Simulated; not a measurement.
All numbers below come from DFT PBE, scalar-relativistic, plane waves, PAW. All cells share a 420 eV cutoff and Γ-centred k meshes spaced at most about 0.3 Å⁻¹ (2π included). No spin polarisation.

All energies are static (0 K, no zero-point motion).

Question: Order these relaxed structures of Mg₃S₂O by energy, lowest first, with the energy over the lowest of them.
A. Space group Ama2 (No. 40), orthorhombic, a = 14.059 Å, b = 5.241 Å, c = 5.246 Å. Around Mg on a site of symmetry 1 lie 1 O at 2.08 Å and 5 S at 2.57–2.70 Å; Mg on a site of symmetry m is surrounded by 2 O at 2.03 Å and 2 S at 2.43 Å; S is surrounded by 6 Mg at 2.43–2.70 Å; O has 4 Mg at 2.03–2.08 Å.
B. Space group Cmmm (No. 65), orthorhombic, a = 4.961 Å, b = 11.429 Å, c = 3.496 Å. Mg on a site of symmetry mmm is surrounded by 4 S at 2.47 Å and 2 O at 2.48 Å; around Mg on a site of symmetry m2m lie 2 O at 2.25 Å, 3 S at 2.50–2.55 Å and 1 Mg at 2.84 Å; around S lie 5 Mg at 2.47–2.55 Å; around O lie 4 Mg at 2.25 Å and 2 Mg at 2.48 Å.

Answer: A (0 meV/atom), B (128 meV/atom). Counting O or S atoms around Mg (for each partner element, those within 1.25 times its shortest distance or 1.15 times the sum of covalent radii, where it is the nearest in units of that sum or under 1.3; a plus sign parts groups by distance over the sum of covalent radii; a slash parts the counts of unlike sites): A has Mg 4/6; B has Mg 5/4+2. Origin: A, invented, then shaken at random and relaxed again; B, invented.

Cells relaxed within their symmetry can be saddle points. Some candidate types were left out of the draw beforehand, so a known form may be missing.
